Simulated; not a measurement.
# Structures of CsW3: which is lowest?

Plane-wave DFT with scalar-relativistic PAW potentials, cutoff 420 eV, Γ-centred meshes chosen by cell and gap, Gaussian smearing with energies taken to zero width. Every cell was relaxed (cell and atoms) in a run of its own, within the symmetry of its start. Functional: PBE.

Relaxed structures (starts from databases or built by putting these elements on another compound's sites):
A. R-3c, 8 atoms in the computed cell, a = 6.940 Å, c = 13.041 Å; sites (symmetry × multiplicity) Cs -3. × 6, W .2 × 18; start: built
B. Pm-3n, 8 atoms in the computed cell, a = 5.337 Å; sites (symmetry × multiplicity) Cs m-3. × 2, W -4m.2 × 6; start: built

Rank them by energy. Could pressure change the order?

| structure | group | E − E(lowest) (meV/atom) | V (Å³/atom) | gap on mesh (eV) |
| --- | --- | --- | --- | --- |
| A | R-3c | 0.0 | 22.66 | 0.00 |
| B | Pm-3n | 382 | 19.00 | 0.00 |

A is lowest, 382 meV/atom under B. B is denser by 3.67 Å³/atom, so pressure favours it: ΔE/ΔV, with ΔE in eV and 1 eV/Å³ = 160.2 GPa, gives about 17 GPa for equal enthalpy if both cells were rigid; at such pressures compression changes ΔV much, so this is a scale only. Other structures may lie lower than all of these, and vibrations aren't counted.

Spin-orbit coupling is left out, which matters for the bands of heavy elements.

Run times: of two timed runs behind this (PBE cell relaxation; inputs of 8 atoms), the shorter took 88 s of wall time and the longer 2.6 min, on one thread of Arm Neoverse V2. Launch command: `dft run input.yaml --threads 1 --pin off --max-ram 2560MiB --backend cpu --events-out ev --progress --plain --runs-dir out`. The hosts were shared, and the program was a development build.
